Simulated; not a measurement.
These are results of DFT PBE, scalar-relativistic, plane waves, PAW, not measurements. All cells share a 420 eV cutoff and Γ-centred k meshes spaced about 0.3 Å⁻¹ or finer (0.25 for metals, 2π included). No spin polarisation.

Temperature and zero-point effects are left out.

Two relaxed structures of Sc₂Ga₃N₃:

A. Space group R-3m (No. 166), trigonal, a = 3.317 Å, c = 36.391 Å. Sc has 6 N at 2.19–2.32 Å; Ga on a site of symmetry 3m is surrounded by 1 N at 1.79 Å and 3 Ga at 2.69 Å; around Ga on a site of symmetry -3m lie 6 Ga at 2.69 Å and 6 Ga at 3.32 Å; N on a site of symmetry 3m is surrounded by 1 Ga at 1.79 Å and 3 Sc at 2.19 Å; N on a site of symmetry -3m is surrounded by 6 Sc at 2.32 Å.

B. Space group P4/mmm (No. 123), tetragonal, a = 3.102 Å, c = 11.797 Å. Around Sc lie 5 N at 2.19 Å, 8 Ga at 3.10–3.19 Å and 4 Sc at 3.10 Å; Ga on a site of symmetry 4/mmm is surrounded by 6 N at 2.18–2.19 Å, 8 Sc at 3.10 Å and 4 Ga at 3.10 Å; Ga on a site of symmetry 4mm has 1 N at 2.33 Å, 1 Ga at 2.78 Å, 4 Ga at 3.10 Å and 4 Sc at 3.19 Å; around N on a site of symmetry 4mm lie 1 Ga at 2.18 Å, 4 Sc at 2.19 Å and 1 Ga at 2.33 Å; N on a site of symmetry 4/mmm has 2 Sc at 2.19 Å and 4 Ga at 2.19 Å.

Question: Which is lower in energy, and by how much?

Answer: A is lower, by 33 meV/atom. A has space group R-3m (No. 166), 14.5 Å³/atom and no gap on its mesh; B has space group P4/mmm (No. 123), 14.2 Å³/atom and no gap. Counting N atoms around Ga and Sc (those within 1.25 times the shortest such distance or 1.15 times the sum of covalent radii, 1.27 where that leaves under three; the shortest distance is added where it exceeds 1.18 times the sum of covalent radii; a slash parts the counts of unlike sites), A has Sc 6, Ga 1/6 from 4.2 Å and B has Sc 5, Ga 1 from 2.3 Å/6. Both come from trial cells of a structure search.

Trial moments fell under 0.15 μB along the way in R-3m and P4/mmm; another start might hold them. Cells relaxed within their symmetry can be saddle points.

Wall-clock times with 8 atoms in the input, where recorded: PBE single point (4 runs), 12 to 19 s each; PBE cell relaxation (2 runs), 82 s to 2.6 min each. They ran on one thread of AMD EPYC 9R45 (Zen 5). Launch command: `dft run input.yaml --threads 1 --pin off --max-ram 2560MiB --backend cpu --events-out ev --progress --plain --runs-dir out`. This isn't a like-for-like benchmark. The hosts were shared with other jobs. The program was a development build.
